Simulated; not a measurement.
## SrTe: quadrupole couplings from first principles

```xyz
4
Lattice="5.6934 0.0000 0.0000 -2.8467 4.9306 0.0000 0.0000 0.0000 6.6538" Properties=species:S:1:pos:R:3 pbc="T T T"
Sr    0.0000    3.2871   -0.4125
Sr    2.8467    1.6435    2.9144
Te    0.0000    3.2871    2.9144
Te    2.8467    1.6435    6.2413
```

Atom numbers follow the list: Sr1, Sr2, Te3, Te4.

The conventional cell has a = 5.693 Å, b = 5.693 Å, c = 6.654 Å, α = 90.00°, β = 90.00°, γ = 120.00°. Sr (atom 1) is surrounded by 5 Te at 3.29 to 3.33 Å. Around Te (atom 3) lie 5 Sr at 3.29 to 3.33 Å.

The structure comes from a relaxation in the same program, started in the wurtzite type, and has space group P6_3/mmc. Whether it is a known phase or the ground state wasn't checked. The relaxation left the symmetry of that type.

Methods: DFT, PBE, all-electron PAW with datasets made for the crystal, scalar-relativistic; DFT, PBE, PAW with the program's default frozen-core files, scalar-relativistic.

For the crystal-made all-electron datasets (AE datasets): a Γ-centred 10×10×6 k mesh, Fermi–Dirac smearing of 0.05 eV, cutoff 220 eV (chosen by the program for this cell), no spin polarisation. PAW takes a cutoff of 420 eV at this cell. The runs share mesh, smearing and spin set-up.

Spin–orbit coupling is left out, which moves gradients at and beside heavy atoms by some per cent and at worst by a factor of two.

Vzz is the principal value of largest size of the traceless field-gradient tensor, in 10²¹ V/m², and η = (Vxx − Vyy)/Vzz with |Vzz| ≥ |Vyy| ≥ |Vxx|.

| site | site symmetry | Vzz (η), AE datasets | Vzz (η), PAW |
| --- | --- | --- | --- |
| Sr1 | -6m2 | -2.21 (η = 0.00) | -2.24 (η = 0.00) |
| Te3 | -6m2 | ? | ? |

Q: Fill in "Vzz (η), PAW" for the row "Te3".

A: -0.48 (η = 0.00).

Q: Give the missing entry: row "Te3", column "Vzz (η), AE datasets".

A: -0.52 (η = 0.00).

Q: Taking Q(Sr-87) = 0.305 b, what quadrupole coupling constant follows at Sr1 from AE datasets?

A: Cq = eQVzz/h = 24.180 MHz × 0.305 × (-2.21) = -16.3 MHz.

Time and hardware: two timed runs behind this (inputs of 4 atoms) took 35 s of wall time each, on one thread of Intel Xeon 6975P-C (Granite Rapids). Launch command: `dft run input.yaml --threads 1 --pin off --max-ram 3072MiB --backend cpu --events-out ev --progress --plain --runs-dir out`. The hosts were shared, so the times are rough. The program was a development build.
